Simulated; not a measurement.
CsI in the CsCl-type structure

**The experiment.** The Crystallography Open Database holds a cell as deposited of cubic CsI (space group Pm-3m), temperature not stated (1963): a = 4.567 Å, 47.62 Å³/atom.

The computed numbers are results of PBE, scalar-relativistic (no spin polarisation) in a plane-wave PAW code at 420 eV, Γ-centred 8×8×8 mesh, 0.05 eV Gaussian smearing. The datasets are the program's generated set soft_2.

```yaml
crystal:
  lattice:
    - [4.66547, 0.00000, 0.00000]
    - [0.00000, 4.66547, 0.00000]
    - [0.00000, 0.00000, 4.66547]
  atoms:
    - { symbol: Cs, position: [0.00000, 0.00000, 0.00000] }
    - { symbol: I, position: [0.50000, 0.50000, 0.50000] }
```

The start was a prototype's sites filled with these elements; the Crystallography Open Database holds the compound in this structure.

The geometry was relaxed with PBE and stays fixed; the gap of the first row includes a band path, the others are on their meshes. A negative pressure means that the level wants a smaller cell.

| level | k-mesh | gap (eV) | P (GPa) | rough cost (core-min) |
| --- | --- | --- | --- | --- |
| PBE | 8×8×8 | 3.69 | 0.0 | – |
| PBE with spin–orbit coupling | 8×8×8 | 3.46 | 0.0 | 0.5 |
| LDA | 8×8×8 | 3.33 | -1.9 | 0.06 |
| PBEsol | 8×8×8 | 3.53 | -1.0 | 0.07 |

Problem. And under r²SCAN (8×8×8, 500 eV): gap, pressure?

Solution. Gap 4.39 eV, pressure -0.4 GPa; cost roughly 11 core-seconds.

Problem. And under HSE06 (4×4×4): gap, pressure?

Solution. Gap 4.67 eV, pressure -0.2 GPa; cost roughly 40 core-seconds.

**Reading the ladder.**

To first order a pressure P at this geometry moves the equilibrium volume by ΔV/V ≈ P/B0, with B0 = 9.9 GPa from PBE's equation of state: r²SCAN −0.39/9.9 = −4.0 %, about 48.8 Å³/atom; PBEsol −1.01/9.9 = −10.2 %, about 45.6 Å³/atom; HSE06 −0.18/9.9 = −1.8 %, about 49.8 Å³/atom (from 50.78). These are estimates, not relaxations, and those over 6 % overshoot where the cell shrinks, since it stiffens.

The pressures rise from LDA over PBEsol to PBE. The gradient terms favour an uneven density and so weaken the binding; PBEsol's are smaller than PBE's, and LDA has none.

Spin–orbit coupling narrows the gap on the mesh by 0.23 eV: it mixes and splits the levels near the band edges, and the outer parts move into the gap.

HSE06 widens the gap from 3.69 to 4.67 eV (meshes differ): its quarter of short-range exact exchange removes part of the self-interaction that holds occupied states too high in PBE.

**Against experiment.** PBE gives 4.665 Å and 50.78 Å³/atom, +6.6 % in volume (+2.2 % in length) from the database's cell. PBE usually overestimates volumes, but by less than this. The static lattice also lacks zero-point motion and thermal expansion, roughly 2.5 to 6.2 % in volume at 300 K (room temperature assumed) by Grüneisen's rule, γ·3k_BT/(B0·V0) with γ of 1 to 2.5, so its own overestimate is larger than the figure. The database's entry may also be off.

Kohn–Sham gaps of semilocal functionals lie under measured ones, often by a third or more.

The hybrid's mesh is coarser. The hybrid's pressure is less tightly converged. Pressures are a third of the stress tensor's trace; costs are rough, on shared cores (Arm Neoverse V2).
